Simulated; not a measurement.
## Relaxing gold (beta-Sn type)

These are results of DFT, revPBE, plane waves (420 eV) with PAW, scalar-relativistic, not measurements. The PAW files were generated under PBE, with cores re-solved for the functional.

k-point mesh 13×13×9, Fermi-Dirac smearing 0.1 eV, no spin polarisation. Cell and atoms relax.

Starting structure:

```cif
data_structure
_symmetry_space_group_name_H-M 'P 1'
_symmetry_Int_Tables_number 1
_cell_length_a 3.8441
_cell_length_b 3.8441
_cell_length_c 3.8441
_cell_angle_alpha 97.454
_cell_angle_beta 97.454
_cell_angle_gamma 137.779
_cell_volume 35.61
loop_
_atom_site_label
_atom_site_type_symbol
_atom_site_fract_x
_atom_site_fract_y
_atom_site_fract_z
_atom_site_occupancy
Au1 Au 0.00000 0.00000 0.00000 1
Au2 Au 0.75000 0.25000 0.50000 1
```

The pressure at the start is 19.0 GPa. By how much does the volume change?

From 17.81 to 19.17 Å³ per atom, 7.7 %. The final cell has a = 2.844 Å, b = 9.273 Å, c = 2.908 Å.

The cell has left the beta-Sn structure type; it ends in Cmcm.

How much energy does the relaxation gain?

240.5 meV per atom.

The k-point mesh keeps fewer symmetry operations than the starting structure has, so the cell can leave it.

Timing: the revPBE relaxation behind this (2 atoms in its input) took 3 min of wall time on 2 threads of Arm Neoverse V2. The host was shared, so the time is rough. The program was a development build.
